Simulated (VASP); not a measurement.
Crystal: RhO2.

```
Rh O
1.0
     0.00000    2.39676    2.39676
     2.39676    0.00000    2.39676
     2.39676    2.39676    0.00000
Rh O
1 2
Direct
  0.00000 0.00000 0.00000
  0.25000 0.25000 0.25000
  0.75000 0.75000 0.75000
```

The cell comes from a database or a generator and needn't be the stable form of this composition.

```yaml
Program: VASP 6.6.1
Task: relaxation of cell and atoms
Functional: PBE
Potentials_or_basis: VASP PAW PBE potentials, release 64 (Rh_pv, O_h)
Cutoff: 900 eV
k_mesh: 10 × 10 × 10
Occupations: fermi-dirac, width 0.05 eV
Spin: no spin polarisation
```

At the start: pressure 20.9 GPa; volume 9.18 Å³/atom.

Q: Where does the relaxation end?

A: Over 4 steps the energy falls by 39.2 meV/atom and the volume is 9.82 Å³/atom (+6.9 %); space group Fm-3m (No. 225, to 0.05 Å).

Step by step:
| step | energy change (eV) | largest force (eV/Å) | pressure (GPa) | volume (Å³) |
| --- | --- | --- | --- | --- |
| 1 | 0.0000 | 0.0000 | 20.94 | 27.54 |
| 2 | 0.1235 | 0.0000 | -22.44 | 32.60 |
| 3 | -0.1176 | 0.0000 | -0.49 | 29.50 |
| 4 | -0.1177 | 0.0000 | -0.09 | 29.45 |

Final structure:
```yaml
crystal:
  lattice:
    - [0.00000, 2.45098, 2.45098]
    - [2.45098, 0.00000, 2.45098]
    - [2.45098, 2.45098, 0.00000]
  atoms:
    - { symbol: Rh, position: [0.00000, 0.00000, 0.00000] }
    - { symbol: O, position: [0.25000, 0.25000, 0.25000] }
    - { symbol: O, position: [0.75000, 0.75000, 0.75000] }
```

Caveat: the cutoff is under 1.25 times the usual one of these potentials, so pressure, stress and relaxed cells hold a basis-set (Pulay) error; an odd number of electrons without spin polarisation forces a metal; a magnetic or distorted state may lie lower.

Timing: the PBE cell relaxation behind this (3 atoms in its input) needed 2 min of wall time on one MPI rank of AMD EPYC 9R45 (Zen 5). Launch command: `mpirun -np 1 vasp_std > vasp.out`. The host was shared, so the time is rough.
